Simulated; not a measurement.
Guessed and relaxed cells of Ca3Yb

The cell of Ca3Yb is invented: random cell by space group and Wyckoff sites (R-3m, No. 166). Its size is a rough estimate.

start.cif

```cif
data_structure
_symmetry_space_group_name_H-M 'R-3m:H'
_symmetry_Int_Tables_number 166
_cell_length_a 6.0151
_cell_length_b 6.0151
_cell_length_c 10.0491
_cell_angle_alpha 90.000
_cell_angle_beta 90.000
_cell_angle_gamma 120.000
_cell_volume 314.88
loop_
_atom_site_label
_atom_site_type_symbol
_atom_site_symmetry_multiplicity
_atom_site_Wyckoff_symbol
_atom_site_fract_x
_atom_site_fract_y
_atom_site_fract_z
_atom_site_occupancy
Ca1 Ca 9 e 0.16667 0.33333 0.33333 1
Yb1 Yb 3 a 0.00000 0.00000 0.00000 1
```

These are results of an electronic-structure code, DFT PBE, scalar-relativistic, plane waves, PAW, not measurements. Cutoff 420 eV, Gaussian smearing, Γ-centred meshes. Cell and atoms relax first on a coarse mesh, the cell is then made exact in the group found at 0.06 to 0.08 Å, and last on a converged mesh; the steps can't lower the symmetry of their start. No spin polarisation.

end.cif

```cif
data_structure
_symmetry_space_group_name_H-M 'Pm-3m'
_symmetry_Int_Tables_number 221
_cell_length_a 5.4690
_cell_length_b 5.4690
_cell_length_c 5.4690
_cell_angle_alpha 90.000
_cell_angle_beta 90.000
_cell_angle_gamma 90.000
_cell_volume 163.58
loop_
_atom_site_label
_atom_site_type_symbol
_atom_site_symmetry_multiplicity
_atom_site_Wyckoff_symbol
_atom_site_fract_x
_atom_site_fract_y
_atom_site_fract_z
_atom_site_occupancy
Ca1 Ca 3 c 0.50000 0.00000 0.50000 1
Yb1 Yb 1 a 0.00000 0.00000 0.00000 1
```

The symmetry goes from R-3m (No. 166) to Pm-3m (No. 221). The end has the Cu3Au (L1_2) type. The volume per atom grows by 55.8 %, from 26.2 to 40.9 Å³. The shortest distance goes from 3.01 Å (Ca–Yb and Ca–Ca) to 3.87 Å (Ca–Yb and Ca–Ca). The end is written in a standard setting, so origin, axes and order of atoms can differ from the start's.

| Property | Result |
| --- | --- |
| Volume per atom | 40.89 Å³ |
| Density | 2.98 g/cm³ |
| Energy over the elements | +0.03 eV/atom |
| Gap on the 8×8×8 mesh of the 4-atom cell | 0 eV (a metal) |

Energies over the elements count from the elements' standard structures at the same level, with no fitted energy shifts. The formation energy is too near zero to say whether this cell lies below the elements.

The last run used Gaussian smearing of 0.10 eV. For metals, differences of a few meV/atom aren't resolved. The cell is a metal run without spin; a magnetic state may lie lower. The 4f shell of Yb is treated without a Hubbard U. Symmetry constrained the relaxation, so the result can be a saddle point.

Wall times with 4 atoms in the input, where recorded: PBE single point, 19 s; PBE cell relaxation (2 runs), 35 s each. They ran on one thread of Arm Neoverse V2. Launch command: `dft run input.yaml --threads 1 --pin off --max-ram 2560MiB --backend cpu --events-out ev --progress --plain --runs-dir out`. This isn't a like-for-like benchmark. The hosts were shared with other jobs. The program was a development build.
